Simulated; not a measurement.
Computed with DFT PBE, scalar-relativistic, plane waves, PAW. Settings: cutoff 420 eV, Γ-centred meshes spaced at most about 0.3 Å⁻¹, and about 0.25 Å⁻¹ or finer for metals (2π included), Gaussian smearing. No spin polarisation.

Temperature and zero-point effects are left out.

Compare these two cells of GaAsSe3, each relaxed at this level.

A.

```xyz
5
Lattice="5.1142 0.0000 0.0000 0.0000 5.1142 0.0000 0.0000 0.0000 6.3194" Properties=species:S:1:pos:R:3 pbc="T T T"
Ga    2.5571    2.5571    5.5846
As    0.0000    0.0000    0.0716
Se    0.0000    0.0000    2.2821
Se    2.5571    0.0000    5.3330
Se    0.0000    2.5571    5.3330
```

B.

```xyz
5
Lattice="4.1709 0.0000 0.0000 -2.0854 3.6121 0.0000 0.0000 0.0000 8.2426" Properties=species:S:1:pos:R:3 pbc="T T T"
Ga    0.0000    0.0000    4.1213
As    0.0000    2.4081    0.0000
Se    2.0854    1.2040    6.7125
Se    2.0854    1.2040    1.5300
Se    0.0000    2.4081    4.1213
```

Question: Which form is favoured at zero pressure, and by what margin per atom?

Answer: A is lower, by 110 meV/atom. A has space group P4mm (No. 99), 33.1 Å³/atom and no gap on its mesh; B has space group P-6m2 (No. 187), 24.8 Å³/atom and no gap. Counting As or Se atoms around Ga (for each partner element, those within 1.25 times its shortest distance or 1.15 times the sum of covalent radii, where it is the nearest in units of that sum or under 1.3), A has Ga 4 and B has Ga 3. Even the lower one lies +0.04 eV/atom against the reference forms of the elements (uncorrected), so neither is stable at this level. In A, around Ga lie 4 Se at 2.57 Å; around As lie 1 Se at 2.21 Å and 4 Se at 2.77 Å; Se on a site of symmetry 4mm is surrounded by 1 As at 2.21 Å; 1 more site not described. In B, Ga is surrounded by 3 Se at 2.41 Å and 6 Se at 3.54 Å; around As lie 6 Se at 2.85 Å; Se on a site of symmetry 3m has 3 As at 2.85 Å, 1 Se at 3.06 Å, 3 Ga at 3.54 Å and 3 Se at 3.54 Å; 1 more site not described. Both come from invented guesses. The lowest form computed isn't among them: it has space group P6_3/mmc (No. 194), 24.9 Å³/atom and lies 162 meV/atom below the best shown.

No dispersion correction is applied, so the spacing and binding between layers, chains or molecules are poorly described (P4mm, P-6m2), and this can change margins and order among such cells. The zero gap of P4mm may come from the functional, which often closes small gaps. Cells relaxed within their symmetry can be saddle points. Some types were kept out of the candidates beforehand, so the set may lack a known form.
